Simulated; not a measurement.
AlGaP2 as one 4-atom ordering (P-4m2) on the zincblende lattice, relaxed with r2SCAN: 8 runs, each a construction of maximally localised Wannier functions. Space group P-4m2 (No. 115), tetragonal; a = 3.868 Å, c = 5.459 Å in the conventional setting, 20.42 Å³ an atom. Al is surrounded by 4 P at 2.37 Å; P is surrounded by 2 Al at 2.37 Å and 2 Ga at 2.37 Å; Ga is surrounded by 4 P at 2.37 Å. No spin polarisation. The prototype was imposed, so other structures may be more stable.

```xyz
4
Lattice="3.8679 0.0000 0.0000 0.0000 3.8679 0.0000 0.0000 0.0000 5.4587" Properties=species:S:1:pos:R:3 pbc="T T T"
Al    0.0000    0.0000    0.0000
P     0.0000    1.9339    1.3637
Ga    1.9339    1.9339    2.7293
P     1.9339    0.0000    4.0950
```

Windows count from the top of the filled bands; a dash means that no such window was set (without an outer window there is no disentanglement). Rows marked drawn have settings drawn at random (some not listed).

| functional | SCF mesh | trial orbitals | functions | mesh | window (eV) | frozen (eV) | settings | Ω total (Å²) | Ω invariant (Å²) | largest spread (Å²) | least projectability | interpolation miss of the model's filled bands (eV, to the nearest computed level) |
| --- | --- | --- | --- | --- | --- | --- | --- | --- | --- | --- | --- | --- |
| PBE | 6×6×4 | P s, P p | 8 | 4×4×4 | – | – | chosen | 14.12 | 12.84 | 1.83 | 0.74 | 0.207 |
| PBE | 6×6×4 | P s, P p | 8 | 4×4×2 | – | – | chosen | 13.39 | 11.98 | 1.74 | 0.74 | 0.261 |
| PBE | 6×6×4 | P s, P p | 8 | 6×6×4 | – | – | chosen | 14.97 | 13.73 | 1.95 | 0.74 | 0.079 |
| PBE | 6×6×4 | P p | 6 | 4×4×4 | – | – | chosen | 16.85 | 16.06 | 2.94 | 0.52 | 0.210 |
| r2SCAN | 6×6×4 | P s, P p | 8 | 4×4×4 | – | – | chosen | 13.78 | 12.50 | 1.79 | 0.76 | 0.177 |
| HSE06 | 4×4×4 | P s, P p | 8 | 4×4×4 | – | – | chosen | 13.47 | 12.21 | 1.75 | 0.77 | – |
| PBE | 6×6×4 | P p (plain search) | 6 | 4×4×4 | – | – | drawn | 17.07 | 16.06 | 3.07 | 0.52 | 0.201 |
| PBE | 6×6×4 | P s, P p (loose tolerance) | 8 | 4×4×4 | – | – | drawn | 14.12 | 12.84 | 1.83 | 0.74 | 0.207 |

A dash in the last column means that the miss wasn't evaluated.

For P s, P p with PBE the spread goes 13.39 Å² (4×4×2), 14.12 Å² (4×4×4), 14.97 Å² (6×6×4): finite differences on a coarse mesh understate it.

The runs are scalar-relativistic, without spin-orbit coupling.

Run times: 8 timed runs behind this (inputs of 4 atoms) needed 3.3 to 76 s of wall time each (median 3.7 s), on 4 threads of Arm Neoverse V2. Launch command: `dft run input.yaml --threads 4 --pin off --max-ram 3686MiB --backend cpu --events-out ev --progress --plain --runs-dir out`. The hosts were shared with other jobs. The program was a development build.
